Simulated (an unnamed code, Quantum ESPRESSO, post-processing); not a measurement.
# Charging Re(0001), 4 layers, one monolayer of S on fcc sites, part 4 of 6

Aim: potential against charge for Re(0001), 4 layers, one monolayer of S on fcc sites facing a metal electrode, and the capacitance that follows.

Quantum ESPRESSO 7.5; plane-wave DFT, PBE, GBRV ultrasoft pseudopotentials; geometry by the unnamed code with PAW datasets.

So far. Step 6 (SCF with pw.x: charge 0.0099 e): The electrode's potential over the Fermi level goes from 4.320 to 5.943 eV, the far face's from 5.082 to 5.082 eV. Step 7 (Self-consistent run: charge 0.0198 e): The electrode's potential over the Fermi level goes from 5.943 to 7.572 eV, the far face's from 5.082 to 5.088 eV.

## 8. Self-consistent run: charge 0.0396 e

q5.in

```
&control
  prefix = 'q5'
  outdir = './out'
  pseudo_dir = './pseudo'
  calculation = 'scf'
  tprnfor = .true.
/
&system
  ibrav = 0
  nat = 5
  ntyp = 2
  ecutwfc = 40
  ecutrho = 200
  occupations = 'smearing'
  smearing = 'mv'
  degauss = 0.02
  assume_isolated = 'esm'
  esm_bc = 'bc3'
  tot_charge = 0.0396
/
&electrons
  conv_thr = 1e-08
  mixing_beta = 0.4
  electron_maxstep = 120
  mixing_mode = 'local-TF'
  startingpot = 'file'
/
ATOMIC_SPECIES
  Re  186.2070  re_pbe_v1.2.uspp.F.UPF
  S   32.0600  s_pbe_v1.4.uspp.F.UPF
CELL_PARAMETERS angstrom
  2.75999999997399 0.00000000000000 0.00000000000000
  1.37999999998699 2.39023011442253 0.00000000000000
  0.00000000000000 0.00000000000000 24.68610000000000
ATOMIC_POSITIONS crystal
  Re  0.666666666667 0.666666666667 -0.132045654187
  Re  -0.000000000000 -0.000000000000 -0.041764078687
  Re  0.666666666667 0.666666666667 0.048762137712
  Re  -0.000000000000 -0.000000000000 0.142826492275
  S   0.333333333333 0.333333333333 0.212917075756
K_POINTS automatic
  12 12 1 0 0 0
```

On the command line:

```sh
> cp -r out/q4.save out/q5.save
> OMP_NUM_THREADS=1 mpirun -n 4 pw.x -nk 4 -in q5.in > q5.out
```

Log:

```text
[banner, memory and clock lines left out]
Program PWSCF v.7.5 starts
[...]
Message from routine setup:
[...]
number of electrons       =        65.96
     number of Kohn-Sham states=           40
     kinetic-energy cutoff     =      40.0000  Ry
     charge density cutoff     =     200.0000  Ry
[...]
number of k points=    19  Marzari-Vanderbilt smearing, width (Ry)=  0.0200
[...]
Dense  grid:    52571 G-vectors     FFT dimensions: (  24,  24, 216)
[...]
The initial density is read from file :
[...]
negative rho (up, down):  5.319E-01 0.000E+00
     Starting wfcs are   56 randomized atomic wfcs
[...]
negative rho (up, down):  5.310E-01 0.000E+00
[...]
estimated scf accuracy    <       4.88338817 Ry
[...]
negative rho (up, down):  5.316E-01 0.000E+00
[...]
estimated scf accuracy    <       1.25690753 Ry
[...]
negative rho (up, down):  5.325E-01 0.000E+00
[...]
estimated scf accuracy    <       0.06763227 Ry
[...]
negative rho (up, down):  5.331E-01 0.000E+00
[...]
estimated scf accuracy    <       0.02980592 Ry
[...]
negative rho (up, down):  5.326E-01 0.000E+00
[...]
estimated scf accuracy    <       0.08642723 Ry
[...]
negative rho (up, down):  5.322E-01 0.000E+00
[...]
estimated scf accuracy    <       0.01111745 Ry
[...]
negative rho (up, down):  5.321E-01 0.000E+00
[...]
estimated scf accuracy    <       0.04496042 Ry
[...]
negative rho (up, down):  5.321E-01 0.000E+00
[...]
estimated scf accuracy    <       0.02887958 Ry
[...]
negative rho (up, down):  5.319E-01 0.000E+00
[...]
estimated scf accuracy    <       0.02121783 Ry
[...]
negative rho (up, down):  5.317E-01 0.000E+00
[...]
estimated scf accuracy    <       0.01597619 Ry
[...]
negative rho (up, down):  5.322E-01 0.000E+00
[...]
estimated scf accuracy    <       0.00134791 Ry
[...]
negative rho (up, down):  5.317E-01 0.000E+00
[...]
estimated scf accuracy    <       0.00150267 Ry
[...]
negative rho (up, down):  5.319E-01 0.000E+00
[...]
estimated scf accuracy    <       0.00054129 Ry
[...]
negative rho (up, down):  5.318E-01 0.000E+00
[...]
estimated scf accuracy    <       0.00072670 Ry
[...]
negative rho (up, down):  5.317E-01 0.000E+00
[...]
estimated scf accuracy    <       0.00017919 Ry
[...]
negative rho (up, down):  5.317E-01 0.000E+00
[...]
estimated scf accuracy    <       0.00204730 Ry
[...]
negative rho (up, down):  5.317E-01 0.000E+00
[...]
estimated scf accuracy    <       0.00013488 Ry
[...]
negative rho (up, down):  5.318E-01 0.000E+00
[...]
estimated scf accuracy    <       0.00026919 Ry
[...]
negative rho (up, down):  5.318E-01 0.000E+00
[...]
estimated scf accuracy    <       0.00018583 Ry
[...]
negative rho (up, down):  5.319E-01 0.000E+00
[...]
estimated scf accuracy    <       0.00026766 Ry
[...]
negative rho (up, down):  5.320E-01 0.000E+00
[...]
estimated scf accuracy    <       0.00007063 Ry
[...]
negative rho (up, down):  5.321E-01 0.000E+00
[...]
estimated scf accuracy    <       0.00009660 Ry
[...]
negative rho (up, down):  5.320E-01 0.000E+00
[...]
estimated scf accuracy    <       0.00000935 Ry
[...]
negative rho (up, down):  5.320E-01 0.000E+00
[...]
estimated scf accuracy    <       0.00000131 Ry
[...]
negative rho (up, down):  5.320E-01 0.000E+00
[...]
estimated scf accuracy    <       0.00000186 Ry
[...]
negative rho (up, down):  5.321E-01 0.000E+00
[...]
estimated scf accuracy    <       0.00000080 Ry
[...]
negative rho (up, down):  5.320E-01 0.000E+00
[...]
estimated scf accuracy    <       0.00000122 Ry
[...]
negative rho (up, down):  5.321E-01 0.000E+00
[...]
estimated scf accuracy    <       0.00000014 Ry
[...]
negative rho (up, down):  5.321E-01 0.000E+00
[...]
estimated scf accuracy    <       0.00000012 Ry
[...]
negative rho (up, down):  5.321E-01 0.000E+00
[...]
estimated scf accuracy    <       0.00000002 Ry
[...]
negative rho (up, down):  5.321E-01 0.000E+00
[...]
estimated scf accuracy    <       0.00000002 Ry
[...]
negative rho (up, down):  5.321E-01 0.000E+00
[...]
the Fermi energy is   -10.8518 ev
!    total energy              =    -786.60922319 Ry
     estimated scf accuracy    <          9.4E-09 Ry
     smearing contrib. (-TS)   =      -0.00146351 Ry
     internal energy E=F+TS    =    -786.60775969 Ry
[...]
one-electron contribution =  -88880.10370798 Ry
     hartree contribution      =   44402.14839187 Ry
     xc contribution           =    -218.80614136 Ry
     ewald contribution        =   43910.15369778 Ry
     convergence has been achieved in  32 iterations
     negative rho (up, down):  5.321E-01 0.000E+00
[...]
Total force =     0.033883     Total SCF correction =     0.000848
[...]
```

Read from the output:

```
Fermi energy                                                   : -10.85 eV
vacuum line at the lower end of the cell, over the Fermi level : 5.075 eV
slope of the potential above                                   : 1.085 eV/Å
vacuum line at the upper end of the cell, over the Fermi level : 10.85 eV
```

The electrode's potential over the Fermi level goes from 7.572 to 10.852 eV, the far face's from 5.088 to 5.075 eV.

Gauss's law asks for a slope of 180.95 q/A = 1.086 eV/Å in the gap; the run gives 1.085.

Each curve counts from the Fermi level of its own run.

The potential energy (potential at -0.0198 e) oscillates, so the rows of the table below give means over windows of 2.29 Å about each position, cut where the curve ends. Its maxima inside the range that stand out by 2 % of the span (Å: eV): -2.2: -2.22, 0.1: -2.21, 2.4: -1.64, 4.5: -7.12, 7.2: 3.72. Its minima: -3.1: -14.5, -1.1: -14.7, 1.4: -14.7, 3.8: -15.6, 5.3: -20.5.

The runs together. The potential energy by z; means over each step:

```
 z (Å)  potential at -0.0198 e (eV)  potential at -0.0099 e (eV)  potential at 0 e (eV)  potential at 0.0099 e (eV)  potential at 0.0198 e (eV)  potential at 0.0396 e (eV)
-11.20                         5.08                         5.09                   5.08                        5.08                        5.09                        5.07
 -8.91                         5.08                         5.09                   5.08                        5.08                        5.09                        5.07
 -6.62                         5.03                         5.03                   5.03                        5.03                        5.03                        5.02
 -4.33                        -3.33                        -3.33                  -3.34                       -3.34                       -3.33                       -3.35
 -2.04                        -9.98                        -9.98                  -9.98                       -9.98                       -9.98                       -9.99
  0.25                        -9.95                        -9.95                  -9.95                       -9.95                       -9.95                       -9.96
  2.54                        -9.62                        -9.62                  -9.62                       -9.62                       -9.62                       -9.63
  4.83                        -12.9                        -12.9                  -12.9                       -12.9                       -12.9                       -12.9
  7.12                         2.91                         3.14                   3.37                        3.61                        3.85                        4.35
  9.41                         2.69                         3.50                   4.32                        5.15                        5.98                        7.67
 11.70                         1.62                         2.96                   4.32                        5.68                        7.06                        9.82
```

## 9. Potential against charge, and the capacitance

This step gave:

| Item | Value |
| --- | --- |
| mean capacitance (straight-line fit) | 1.479 μF/cm² |
| effective gap ε₀/C | 5.985 Å |

Table of electrode's potential less the Fermi level by charge of the slab:

```
charge of the slab (1e13 e/cm²)  electrode's potential less the Fermi level (eV)
                          -3.00                                             1.10
                          -1.50                                             2.71
                           0.00                                             4.32
                           1.50                                             5.94
                           3.00                                             7.57
                           6.00                                             10.9
```

Table of differential capacitance by charge of the slab:

```
charge of the slab (1e13 e/cm²)  differential capacitance (μF/cm²)
                          -2.25                               1.50
                          -0.75                               1.49
                           0.75                               1.48
                           2.25                               1.48
                           4.50                               1.47
```

## 10. Ground state: constant Fermi level -5.0 eV

GC-SCF turns the question round: the Fermi level is set (gcscf_mu, against the electrode) and the charge is found.

mu0.in is the input of step 8 with these lines changed:

```diff
@@ -1,3 +1,3 @@
 &control
-  prefix = 'q5'
+  prefix = 'mu0'
   outdir = './out'
@@ -18,10 +18,14 @@
   esm_bc = 'bc3'
-  tot_charge = 0.0396
+  lgcscf = .true.
+  gcscf_mu = -5.0
+  gcscf_conv_thr = 0.001
 /
 &electrons
-  conv_thr = 1e-08
-  mixing_beta = 0.4
-  electron_maxstep = 120
-  mixing_mode = 'local-TF'
-  startingpot = 'file'
+  conv_thr = 1e-09
+  mixing_beta = 0.2
+  electron_maxstep = 160
+  mixing_mode = 'TF'
+  diagonalization = 'rmm-davidson'
+  diago_rmm_conv = .false.
+  diago_full_acc = .true.
 /
```

On the command line:

```sh
> OMP_NUM_THREADS=1 mpirun -n 4 pw.x -nk 4 -in mu0.in > mu0.out
```

Log:

```text
[banner, memory and clock lines left out]
Program PWSCF v.7.5 starts

          URL

     Message from routine iosys:
     eigenvalues have to be converged: diago_rmm_conv=.TRUE.
     Message from routine setup:
     using ibrav=0 with symmetry is DISCOURAGED, use correct ibrav instead

     G-vector sticks info

     bravais-lattice index     =            0
     lattice parameter (alat)  =       5.2156  a.u.
     unit-cell volume          =    1099.0005 (a.u.)^3
     number of atoms/cell      =            5
     number of atomic types    =            2
     number of electrons       =        66.00
     number of Kohn-Sham states=           40
     kinetic-energy cutoff     =      40.0000  Ry
     charge density cutoff     =     200.0000  Ry
     scf convergence threshold =      1.0E-09
     mixing beta               =       0.2000
     number of iterations used =            8  TF        mixing
     Exchange-correlation=  SLA  PW   PBX  PBC
                           (   1   4   3   4   0   0   0)

     Effective Screening Medium Method
     Boundary Conditions: Vacuum-Slab-Metal
     total charge in unit cell        =   0.0000
     grid points for fit at edges     =        4

     >>>>> Grand-Canonical SCF is activated <<<<<
     Initial Total Charge  =     0.000000 e
     Target Fermi Energy   =    -5.000000 eV
     Thr. of Fermi Energy  =     0.001000 eV
     Wave-shift of Kerker  =     0.400000 bohr^-1
     Wave-shift of Hartree =     1.500000 bohr^-1
     Mixing Rate of Fermi  =     0.050000

     celldm(1)=   5.215644  celldm(2)=   0.000000  celldm(3)=   0.000000
     celldm(4)=   0.000000  celldm(5)=   0.000000  celldm(6)=   0.000000

     crystal axes: (cart. coord. in units of alat)
               a(1) = (   1.000000   0.000000   0.000000 )
               a(2) = (   0.500000   0.866025   0.000000 )
               a(3) = (   0.000000   0.000000   8.944239 )

     reciprocal axes: (cart. coord. in units 2 pi/alat)
               b(1) = (  1.000000 -0.577350  0.000000 )
               b(2) = (  0.000000  1.154701  0.000000 )
               b(3) = (  0.000000  0.000000  0.111804 )

     PseudoPot. # 1 for Re read from file:
     ./pseudo/re_pbe_v1.2.uspp.F.UPF
     Pseudo is Ultrasoft + core correction, Zval = 15.0
     Generated by new atomic code, or converted to UPF format
     Using radial grid of  981 points,  8 beta functions with:
                l(1) =   0
                l(2) =   0
                l(3) =   1
                l(4) =   1
                l(5) =   2
                l(6) =   2
                l(7) =   3
                l(8) =   3
     Q(r) pseudized with  8 coefficients,  rinner =    1.150   1.150   1.150
                                                       1.150   1.150   1.150
                                                       1.150

[...]
5        S      tau(   5) = (   0.5000000   0.2886751   1.9043812  )

     number of k points=    19  Marzari-Vanderbilt smearing, width (Ry)=  0.0200
                       cart. coord. in units 2pi/alat
        k(    1) = (   0.0000000   0.0000000   0.0000000), wk =   0.0138889
        k(    2) = (   0.0000000   0.0962250   0.0000000), wk =   0.0833333
        k(    3) = (   0.0000000   0.1924501   0.0000000), wk =   0.0833333
        k(    4) = (   0.0000000   0.2886751   0.0000000), wk =   0.0833333
        k(    5) = (   0.0000000   0.3849002   0.0000000), wk =   0.0833333
        k(    6) = (   0.0000000   0.4811252   0.0000000), wk =   0.0833333
        k(    7) = (   0.0000000  -0.5773503   0.0000000), wk =   0.0416667
        k(    8) = (   0.0833333   0.1443376   0.0000000), wk =   0.0833333
        k(    9) = (   0.0833333   0.2405626   0.0000000), wk =   0.1666667
        k(   10) = (   0.0833333   0.3367877   0.0000000), wk =   0.1666667
        k(   11) = (   0.0833333   0.4330127   0.0000000), wk =   0.1666667
        k(   12) = (   0.0833333  -0.6254628   0.0000000), wk =   0.1666667
        k(   13) = (   0.1666667   0.2886751   0.0000000), wk =   0.0833333
        k(   14) = (   0.1666667   0.3849002   0.0000000), wk =   0.1666667
        k(   15) = (   0.1666667  -0.6735753   0.0000000), wk =   0.1666667
        k(   16) = (   0.1666667  -0.5773503   0.0000000), wk =   0.0833333
        k(   17) = (   0.2500000  -0.7216878   0.0000000), wk =   0.0833333
        k(   18) = (   0.2500000  -0.6254628   0.0000000), wk =   0.1666667
        k(   19) = (   0.3333333  -0.5773503   0.0000000), wk =   0.0277778

     Dense  grid:    52571 G-vectors     FFT dimensions: (  24,  24, 216)

     Smooth grid:    37675 G-vectors     FFT dimensions: (  24,  24, 192)

     Initial potential from superposition of free atoms

     starting charge      63.9998, renormalised to      66.0000

     negative rho (up, down):  5.210E-01 0.000E+00
     Starting wfcs are   56 randomized atomic wfcs

     Self-consistent Calculation

     iteration #  1     ecut=    40.00 Ry     beta= 0.20
     Davidson diagonalization with overlap
     ethr =  1.00E-05,  avg # of iterations =104.8

     negative rho (up, down):  5.173E-01 0.000E+00

     total energy              =    -752.29655733 Ry
     estimated scf accuracy    <       7.27534518 Ry

     total charge of GC-SCF    =      -0.04860718 e
     the Fermi energy          =     -21.46017395 eV
                        (error :      16.46017395 eV)

     iteration #  2     ecut=    40.00 Ry     beta= 0.20
     Davidson diagonalization with overlap
     c_bands:  1 eigenvalues not converged
     ethr =  1.00E-05,  avg # of iterations =152.9

     negative rho (up, down):  5.230E-01 0.000E+00

     total energy              =    -778.70684930 Ry
     estimated scf accuracy    <       9.29288524 Ry

     total charge of GC-SCF    =      -0.02867275 e
     the Fermi energy          =      10.79869582 eV
                        (error :      15.79869582 eV)

     iteration #  3     ecut=    40.00 Ry     beta= 0.20
     RMM-DIIS diagonalization

 %%%%%%%%%%%%%%%%%%%%%%%%%%%%%%%%%%%%%%%%%%%%%%%%%%%%%%%%%%%%%%%%%%%%%%%%%%%%%%
     Error in routine c_bands (1):
     too many bands are not converged
 %%%%%%%%%%%%%%%%%%%%%%%%%%%%%%%%%%%%%%%%%%%%%%%%%%%%%%%%%%%%%%%%%%%%%%%%%%%%%%

     stopping ...
[the rest left out]
```

The program stopped the run after its cycles had begun.

The message: “c_bands (1): too many bands are not converged”. The eigensolver gave up; a looser start, smaller mixing or the cg solver usually get past it.

(Continued in part 5 of 6.)

[Logs are printed without paths, hosts, clocks, repeated set-up lines and the standing remarks that a program may print on its own settings, such as how far it seeks lower states.]

[Hosts, paths, dates, database ids (printed as entryN), source tags and the programs' standing remarks are cut or masked in the printed files.]

[Maps of the electrostatic potential energy from the unnamed code leave out the sawtooth potential of an applied field or a dipole correction, so their vacuum need not be flat; planar profiles and work functions include it.]
